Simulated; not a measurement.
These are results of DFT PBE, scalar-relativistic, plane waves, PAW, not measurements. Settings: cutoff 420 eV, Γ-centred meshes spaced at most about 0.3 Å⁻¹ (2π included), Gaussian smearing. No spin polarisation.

These are static total energies at zero pressure.

Two relaxed structures of Be3CdS4:

A.

```
Be Cd S
1.0
    -2.58343    2.58343    5.06453
     2.58343   -2.58343    5.06453
     2.58343    2.58343   -5.06453
Be Cd S
3 1 4
Direct
  0.25000 0.75000 0.50000
  0.75000 0.25000 0.50000
  0.50000 0.50000 0.00000
  0.00000 0.00000 0.00000
  0.58096 0.58096 0.43777
  0.14319 0.14319 0.56223
  0.85681 0.41903 0.00000
  0.41903 0.85681 0.00000
```

B.

```
Be Cd S
1.0
     5.15147    0.00000    0.00000
     0.00000    5.15147    0.00000
     0.00000    0.00000    5.15147
Be Cd S
3 1 4
Direct
  0.00000 0.50000 0.50000
  0.50000 0.00000 0.50000
  0.50000 0.50000 0.00000
  0.00000 0.00000 0.00000
  0.72556 0.72556 0.27444
  0.27444 0.27444 0.27444
  0.72556 0.27444 0.72556
  0.27444 0.72556 0.72556
```

Question: Which form is favoured at zero pressure, and by what margin per atom?

Answer: A is lower, by 39 meV/atom. A has Be and Cd ordered on zinc blende sites, space group I-42m (No. 121), 16.9 Å³/atom and a gap of 3.20 eV on its mesh; B has Be and Cd ordered on zinc blende sites, space group P-43m (No. 215), 17.1 Å³/atom and a gap of 3.25 eV. Counting S atoms around Be and Cd (those within 1.25 times the shortest such distance or 1.15 times the sum of covalent radii, 1.27 where that leaves under three), A and B both have Be 4, Cd 4. Both come from invented guesses. The lowest form computed isn't among them: it has Be and Cd ordered on wurtzite sites, space group Pmn2_1 (No. 31), 16.9 Å³/atom and lies 18 meV/atom below the best shown.

Kohn–Sham gaps at this level usually fall short of measured ones. Cells relaxed within their symmetry can be saddle points. Some types were kept out of the candidates beforehand, so the set may lack a known form.
